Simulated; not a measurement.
# ZrGeTe (PbFCl type): a single-point run

The task is a single-point run on ZrGeTe (PbFCl type). The structure is shown as the input types it.

Method: DFT PBE, scalar-relativistic, plane waves, PAW.

**1. Starting point**

It takes space group P4/nmm (No. 129, tetragonal). The conventional cell has a = 3.052 Å, b = 3.052 Å, c = 7.470 Å, α = 90.00°, β = 90.00°, γ = 90.00°. Zr (site symmetry 4mm) has 4 Ge at 2.31 Å and 5 Te at 2.37 to 3.03 Å in its first shell of neighbours. Ge (site symmetry -4m2) is surrounded by 4 Ge at 2.16 Å and 4 Zr at 2.31 Å. Around Te (site symmetry 4mm) lie 5 Zr at 2.37 to 3.03 Å and 4 Te at 2.97 Å.

Coordinates:

```
CELL_PARAMETERS angstrom
3.05157 0.00000 0.00000
0.00000 3.05157 0.00000
0.00000 0.00000 7.46986
ATOMIC_POSITIONS crystal
Zr 0.50000 0.00000 0.23166
Zr 0.00000 0.50000 0.76834
Ge 0.00000 0.00000 0.00000
Ge 0.50000 0.50000 0.00000
Te 0.50000 0.00000 0.63688
Te 0.00000 0.50000 0.36312
```

**2. Running it**

The input, input.yaml:

```yaml
crystal:
  lattice:
    - [3.05157251, 0.0, 0.0]
    - [0.0, 3.05157251, 0.0]
    - [0.0, 0.0, 7.46985751]
  atoms:
    - { symbol: Zr, position: [0.5, 0.0, 0.2316596679] }
    - { symbol: Zr, position: [0.0, 0.5, 0.7683403321] }
    - { symbol: Ge, position: [0.0, 0.0, 0.0] }
    - { symbol: Ge, position: [0.5, 0.5, 0.0] }
    - { symbol: Te, position: [0.5, 0.0, 0.636875592] }
    - { symbol: Te, position: [0.0, 0.5, 0.363124408] }
basis:
  ecutwfc: 420
  ecutrho_ratio: 4
kpoints:
  mp_grid: { grid: [8, 8, 4] }
hamiltonian:
  xc: pbe
scf:
  occupations: { method: gaussian, width: 0.05 }
  max_iter: 50
output:
  forces: true
  stress: true
```

Launch:

```console
> dft run input.yaml --threads 4 --pin off --max-ram 7168MiB --backend cpu --events-out ev --progress --plain --runs-dir out
```

Q: Will this input give a usable result? If not, why, and what should change?

This run ends as converged. It gives a pressure of 250 GPa and a largest force of 7.6 eV/Å, which is large; a structure far from rest gives such values too, whatever the setting.

The structure is squeezed far below its natural size. The shortest distance in the input is 2.16 Å, between atoms 3 (Ge) and 4 (Ge).

What to do: use the intended lattice or bond lengths.

Of two timed runs behind this (inputs of 6 atoms), the shorter took 0.9 s of wall time and the longer 14 s, on 4 threads of AMD EPYC 9R45 (Zen 5). Of these: PBE single point, 14 s. The hosts were shared with other jobs. The program was a development build.
